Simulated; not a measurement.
## Two states of Rb$_{2}$IrF$_{6}$

```
Ir Rb F
1.0
     5.98182    0.00000    0.00000
    -0.01600    4.83486    0.00000
     0.00000    0.00000   14.27223
Ir Rb F
1 2 6
Direct
  0.45149 0.48944 0.34036
  0.95114 0.19575 0.21885
  0.44345 0.76337 0.08748
  0.19106 0.27226 0.03760
  0.45010 0.28245 0.20729
  0.71387 0.29038 0.01527
  0.95580 0.70646 0.08529
  0.20984 0.70976 0.27496
  0.67516 0.69261 0.26384
```

Method: r2SCAN; PAW, plane waves to 500 eV, 3×4×1 (shifted by 0.5, 0, 0 steps) mesh, fermi-dirac occupations (width 0.0257 eV), atoms fixed.

State A: Ir1 down, F4 down, F6 down, F7 down (collinear spin). State B: Ir1 up, F4 up, F6 down, F7 up (collinear spin).

Problem. Compare the two self-consistent states.

Solution. State A is lower by 14.3 meV an atom at zero smearing.

```json
{"state": "A", "free energy (meV/atom)": "0.0", "largest moment in a small sphere (μB)": "0.69", "net moment (μB/cell)": "2.66", "gap on mesh (eV)": "metal", "pressure (GPa)": "-1.5", "largest force (eV/Å)": "3.25"}
{"state": "B", "free energy (meV/atom)": "14.3", "largest moment in a small sphere (μB)": "0.73", "net moment (μB/cell)": "1.00", "gap on mesh (eV)": "0.06 (under the smearing)", "pressure (GPa)": "-1.5", "largest force (eV/Å)": "3.35"}
```

Origin: a slab in vacuum, so it need not be a known compound. Caveats: the exchange-correlation potential is rough where the density is thin; the k mesh is coarse if the cell is a metal; atoms or cell far from equilibrium; stress is the mean over slab and vacuum.

Run times: of two timed runs behind this (inputs of 9 atoms), the shorter needed 12 min of wall time and the longer 25 min, on 2 threads (processor not recorded). The program was a development build.
